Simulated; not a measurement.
**K2Te in the antifluorite structure**

The computed numbers are results of PBEsol, scalar-relativistic (no spin polarisation) in a plane-wave PAW code at 420 eV, Γ-centred 8×8×8 mesh, 0.05 eV Gaussian smearing. The datasets are the program's generated set soft_2.

```yaml
crystal:
  lattice:
    - [0.00000, 4.04640, 4.04640]
    - [4.04640, 0.00000, 4.04640]
    - [4.04640, 4.04640, 0.00000]
  atoms:
    - { symbol: K, position: [0.25000, 0.25000, 0.25000] }
    - { symbol: K, position: [0.75000, 0.75000, 0.75000] }
    - { symbol: Te, position: [0.00000, 0.00000, 0.00000] }
```

The start was a prototype's sites filled with these elements; the Crystallography Open Database holds the compound in this structure.

The cell is relaxed to zero pressure at this level.

The cell has space group Fm-3m (read at 0.01 Å). In it the stress is 0.00, 0.00, 0.00, 0.00, 0.00, 0.00 GPa and the largest force component 0.000 eV/Å. Each change below starts from this cell, without further relaxation. Stress is in GPa, positive in compression, in the order xx, yy, zz, yz, xz, xy; energies are counted from the cell above.

Q: One atom was moved along a Cartesian axis, and these forces appeared. Which atom, and about how far?
```
atom  Fx (eV/Å)     Fy     Fz
  K1      0.117  0.000  0.000
  K2      0.117  0.000  0.000
 Te3     -0.235  0.000  0.000
```

A: Atom 3 (Te) is moved by 0.12 Å along x; the energy changes by 14.1 meV per cell.

Q: What stress follows from an engineering strain of 2 % in yz, atoms carried along?

A: 0.01, 0.00, 0.00, -0.19, 0.00, 0.00 GPa; the energy changes by 1.6 meV per cell. The gap on the mesh goes from 2.16 eV to 2.15 eV.
```tsv
atom	Fx (eV/Å)	Fy	Fz
K1	-0.029	0.000	0.000
K2	0.029	0.000	0.000
Te3	0.000	0.000	0.000
```
The change of the stress over the strain gives a clamped-atom stiffness of about 9.6 GPa for this component.
In a harmonic crystal the energy would rise by V(½Cε² − σ₀ε), with σ₀ the stress of the unstrained cell, = 1.6 meV, which matches.

Semilocal functionals underestimate band gaps, commonly by a third or more. Scalar-relativistic only: spin–orbit splittings of the heavy atoms' levels are missing.

Timing: 3 timed runs behind this (PBEsol single point; inputs of 3 atoms) needed 6.2 to 11 s of wall time each, on 4 threads (processor not recorded). The program was a development build.
